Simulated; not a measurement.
HfGe:

```
Hf Ge
1.0
     3.59577    0.00000    0.00000
     0.00000    3.59577    0.00000
     0.00000    0.00000    3.59577
Hf Ge
1 1
Direct
  0.00000 0.00000 0.00000
  0.50000 0.50000 0.50000
```

The cell was built by a generator and needn't be a form met in nature.

```yaml
Program: an electronic-structure code
Task: relaxation of cell and atoms
Functional: HSEsol
Potentials_or_basis: built-in PAW
Cutoff: "420 eV (not typed: the program's choice for these potentials)"
k_mesh: 4 × 4 × 4
Occupations: fermi-dirac, width 0.05 eV
Spin: no spin polarisation
```

At the start: volume 23.25 Å³/atom.

**Question.** Where does the relaxation end?

**Answer.** It ends after 6 steps and the volume is 18.48 Å³/atom (-20.5 %); space group Pm-3m (No. 221, to 0.05 Å).

The path:
```csv
step,energy change (eV),largest force (eV/Å),volume (Å³)
1,0.0000,0.0000,46.49
2,-0.5862,0.0000,40.02
3,-0.6577,0.0000,35.71
4,-0.6744,0.0000,37.09
5,-0.6746,0.0000,36.97
6,-0.6719,0.0000,36.97
```

Final structure:
```
Hf Ge
1.0
     3.33130    0.00000    0.00000
     0.00000    3.33130    0.00000
     0.00000    0.00000    3.33130
Hf Ge
1 1
Direct
  0.00000 0.00000 0.00000
  0.50000 0.50000 0.50000
```

Caveat: the k mesh is coarse (spacing up to 0.44 Å⁻¹), so the values aren't converged, least of all with exact exchange; the volume moved by over 15 %; the plane-wave basis is chosen anew once the cell has moved, so the energies of steps on either side of that aren't comparable; the PAW data sets come from PBE, with cores solved anew for the run's functional, which leaves a small shift of forces and pressure.

Cost: the HSEsol cell relaxation behind this (2 atoms in its input) took 66 s (wall time) on one NVIDIA H100 GPU, with 2 threads of AMD EPYC 7R13 (Zen 3). The host was shared with other jobs. The program was a development build.
